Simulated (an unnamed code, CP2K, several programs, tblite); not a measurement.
Energy against volume for Be3CdO4, ordered on the zincblende lattice (P-43m) with 8 atoms a cell, at fixed shape and fractional coordinates, computed by several methods (PBE and r2SCAN, where shown, with plane waves in the unnamed code); the cell shown is that of r2SCAN. With free coordinates or axes held, a curve is too stiff, and on another method's shape its minimum isn't the method's own volume. Space group P-43m (No. 215), cubic; conventional cell a = 4.155 Å, 8.97 Å³ an atom. Be is surrounded by 4 O at 1.73 Å; O is surrounded by 3 Be at 1.73 Å and 1 Cd at 2.06 Å; Cd is surrounded by 4 O at 2.06 Å. Computed, not measured; no magnetism was allowed, and whether the structure is a known phase isn't checked. Energies count from each curve's lowest point; fits are third-order Birch-Murnaghan.

```cif
data_structure
_symmetry_space_group_name_H-M 'P-43m'
_symmetry_Int_Tables_number 215
_cell_length_a 4.1554
_cell_length_b 4.1554
_cell_length_c 4.1554
_cell_angle_alpha 90.000
_cell_angle_beta 90.000
_cell_angle_gamma 90.000
_cell_volume 71.75
loop_
_atom_site_label
_atom_site_type_symbol
_atom_site_symmetry_multiplicity
_atom_site_Wyckoff_symbol
_atom_site_fract_x
_atom_site_fract_y
_atom_site_fract_z
_atom_site_occupancy
Be1 Be 3 d 0.50000 0.00000 0.00000 1
O1 O 4 e 0.78571 0.21429 0.21429 1
Cd1 Cd 1 b 0.50000 0.50000 0.50000 1
```

PBE, on the shape of its own relaxed cell:
```csv
V (Å³/atom),E (meV/atom)
8.636,19.31
8.912,4.57
9.188,0.00
9.463,4.09
9.739,15.69
```
V₀ = 9.19 Å³ an atom and B₀ = 168 GPa.

PBE/SZV (CP2K), on the shape of the cell shown:
```csv
V (Å³/atom),E (meV/atom)
7.893,462.15
8.431,266.91
8.969,133.32
9.507,48.31
10.045,0.00
```
The lowest point is an end point, so the minimum isn't bracketed.

PBE/DZVP (CP2K), on the shape of the cell shown:
```csv
V (Å³/atom),E (meV/atom)
7.893,148.13
8.431,52.02
8.969,6.50
9.507,0.00
10.045,22.30
```
V₀ = 9.34 Å³ an atom and B₀ = 163 GPa.

GFN2-xTB (tblite), on the shape of the cell shown, as a cluster of 64 atoms at the zone centre:
```
V (Å³/atom)  E (meV/atom)
      7.893          0.00
      8.431         16.08
      8.969         50.25
      9.507        103.08
     10.045        167.25
```
The lowest point is an end point, so the minimum isn't bracketed.

r2SCAN, on the shape of its own relaxed cell:
```
V (Å³/atom)  E (meV/atom)
      8.431         20.68
      8.700          4.93
      8.969          0.00
      9.238          4.40
      9.507         16.81
```
V₀ = 8.97 Å³ an atom and B₀ = 184 GPa.

Wall times, where recorded: PBE single point in the unnamed code (5 runs, 8 atoms), 1.8 to 2.1 s each on 2 threads; r2SCAN single point in the unnamed code (5 runs, 8 atoms), 3.9 to 4.3 s each on 2 threads. They ran on Arm Neoverse V2. The hosts were shared with other jobs. The unnamed code was a development build.
